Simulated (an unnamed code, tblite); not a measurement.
## A script for YN (GFN1-xTB)

These are simulated results from tblite 0.8.0, not measurements. The cell was built from a prototype and was relaxed with r2SCAN in plane waves (unnamed code). It may be hypothetical. It is a single sheet, repeated along a and b, with vacuum along c. All runs are without spin polarisation.

In-plane lattice: a = 3.795 Å, b = 3.795 Å, γ = 120.0°; thickness between the outer nuclei 0.00 Å. Around Y lie 3 N at 2.19 Å; around N lie 3 Y at 2.19 Å.

tblite solves periodic systems at the zone centre alone, so the script builds a cluster of 3×3×1 conventional cells (18 atoms), which folds in a coarse mesh of k points.

Input script:

```python
import json
from ase import Atoms
from ase.build import make_supercell
from ase.units import Bohr, GPa, Hartree
from tblite.interface import Calculator

atoms = Atoms(['Y', 'N'],
              cell=[[3.79538183, 0.0, 0.0], [-1.89769091, 3.28689708, 0.0], [0.0, 0.0, 24.6]],
              scaled_positions=[[0.333333333, 0.666666667, 0.333333333], [0.666666667, 0.333333333, 0.333333333]],
              pbc=True)
cluster = make_supercell(atoms, [[3, 0, 0], [0, 3, 0], [0, 0, 1]])
calc = Calculator('GFN1-xTB', cluster.numbers, cluster.positions / Bohr, lattice=cluster.cell[:] / Bohr, periodic=cluster.pbc)
calc.set('temperature', 0.02 / Hartree)
calc.set('max-iter', 150)
res = calc.singlepoint()
levels = res.get('orbital-energies') * Hartree
nv = round(res.get('orbital-occupations').sum() / 2)
cells = len(cluster) // len(atoms)
out = {'energy_per_cell': res.get('energy') * Hartree / cells, 'homo': levels[nv - 1], 'lumo': levels[nv],
       'stress': (-res.get('virial') * Hartree / cluster.get_volume() / GPa).tolist(), 'charges': res.get('charges')[:len(atoms)].tolist(), 'electrons': 2 * nv / cells}
json.dump(out, open('results.json', 'w'))
for key, value in out.items():
    print(key, value)
```

Command: `python run.py`.

The log:

```
------------------------------------------------------------
  cycle        total energy    energy error   density error
------------------------------------------------------------
      1     -29.04377223475  -2.9104533E+01   1.4849842E+00
      2     -30.63844765944  -1.5946754E+00   1.6891548E+00
      3     -33.74340510607  -3.1049574E+00   9.2805204E-01
      4     -37.19185095171  -3.4484458E+00   1.8111404E-01
      5     -36.87562314042   3.1622781E-01   2.8994792E-01
      6     -37.18876107554  -3.1313794E-01   3.4603706E-02
      7     -37.19140768023  -2.6466047E-03   2.7905153E-02
      8     -37.19397307393  -2.5653937E-03   2.1074581E-02
      9     -37.19474089372  -7.6781979E-04   1.6104522E-02
     10     -37.19573627176  -9.9537804E-04   3.2159054E-03
     11     -37.19576596126  -2.9689497E-05   1.0490470E-03
     12     -37.19576657375  -6.1249049E-07   5.2751548E-04
     13     -37.19576720363  -6.2987653E-07   2.9921726E-04
     14     -37.19576725005  -4.6427694E-08   3.7611380E-05
     15     -37.19576725296  -2.9114346E-09   2.1881194E-05
     16     -37.19576725459  -1.6219204E-09   7.5985848E-06
------------------------------------------------------------

energy_per_cell -112.46093124856264
homo -9.011616945006843
lumo -9.011616943027644
stress [[-0.704807629375003, -6.495787441176972e-06, -4.742005360856726e-15], [-6.495787441100489e-06, -0.7048151330310896, -1.6947861987509314e-16], [-4.742005360856726e-15, -1.6947861987509314e-16, 0.029752663833372783]]
charges [0.7111411255374223, -0.7111383788441179]
electrons 8.0
```

The cycle table is in hartree for the whole cluster, and the lines after it are in eV (the energy for one cell). The printed stress is in GPa and positive in compression, and the pressure is its mean diagonal, here averaged over the vacuum too.

GFN1-xTB gives no gap at the points read. On the same cell, plane-wave PBE (unnamed code, 12×12×1 k points and the special points) gives a gap of 0.80 eV and r2SCAN a gap of 1.14 eV; on shared hosts these took about 22 and 53 core-seconds on the 2-atom cell. Semilocal gaps usually lie below measured ones. This method closes a gap that PBE finds, a failure in kind.

xTB was fitted mostly to molecules, and a small cluster samples few k points, so gaps, pressures and kinks along a curve can be far from a solid's.
